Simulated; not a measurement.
# LuP (zincblende): gap against strain (uniaxial along [111], other directions held)

LuP in the zincblende structure, relaxed with r2SCAN in a plane-wave code, then strained (uniaxial along [111], other directions held; changes of length per length, axes as in the cell below) with the atoms relaxed again within the symmetry that is left. It is cubic, F-43m (No. 216); a = 6.137 Å in the conventional setting, 28.90 Å³ an atom. Lu has 4 P at 2.66 Å; P has 4 Lu at 2.66 Å. These are computed values for a spin-unpolarised cell that may be hypothetical; none is a measurement.

```
Lu P
1.0
     0.00000    3.06875    3.06875
     3.06875    0.00000    3.06875
     3.06875    3.06875    0.00000
Lu P
1 1
Direct
  0.00000 0.00000 0.00000
  0.25000 0.25000 0.25000
```

Gaps are the least over each mesh (PBE 8×8×8, r2SCAN 8×8×8, HSE06 6×6×6 when unstrained) and the special points, which keep their unstrained names; stress is the change from the unstrained cell, compression positive.

| strain (%) | gap, PBE (eV) | gap, r2SCAN (eV) | gap, HSE06 (eV) | edges, HSE06 | stress along the strain, r2SCAN (GPa) | energy rise, r2SCAN (meV/atom) |
| --- | --- | --- | --- | --- | --- | --- |
| -0.32 | 1.666 | 1.973 | 2.424 | X | +0.28 | 0.1 |
| 0.0 | 1.677 | 1.984 | 2.436 | X | 0.00 | 0.0 |
| +4.56 | 1.660 | 1.959 | 2.406 | X | -4.04 | 16.6 |

Task: Estimate the row for a strain of +2.02 %.

Result:

| strain (%) | gap, PBE (eV) | gap, r2SCAN (eV) | gap, HSE06 (eV) | edges, HSE06 | stress along the strain, r2SCAN (GPa) | energy rise, r2SCAN (meV/atom) |
| --- | --- | --- | --- | --- | --- | --- |
| +2.02 | 1.668 | 1.972 | 2.422 | X | -1.78 | 3.3 |

Between zero and the nearest strains the slope of the HSE06 gap against strain is +0.037 eV per percent for negative and -0.007 for positive strain; it falls either way, as happens when edge states split or other valleys take over.

The runs are scalar-relativistic, without spin-orbit coupling.

The meshes of the hybrids are coarse, so their gaps aren't converged to the digits shown.

Wall-clock times with 2 atoms in the input: PBE single point (4 runs), 2.5 to 3 s each; r2SCAN single point (4 runs), 6.5 to 9.5 s each; HSE06 single point (4 runs), 58 to 92 s each. They ran on 2 to 4 threads (processor not recorded). This isn't a like-for-like benchmark. The program was a development build.
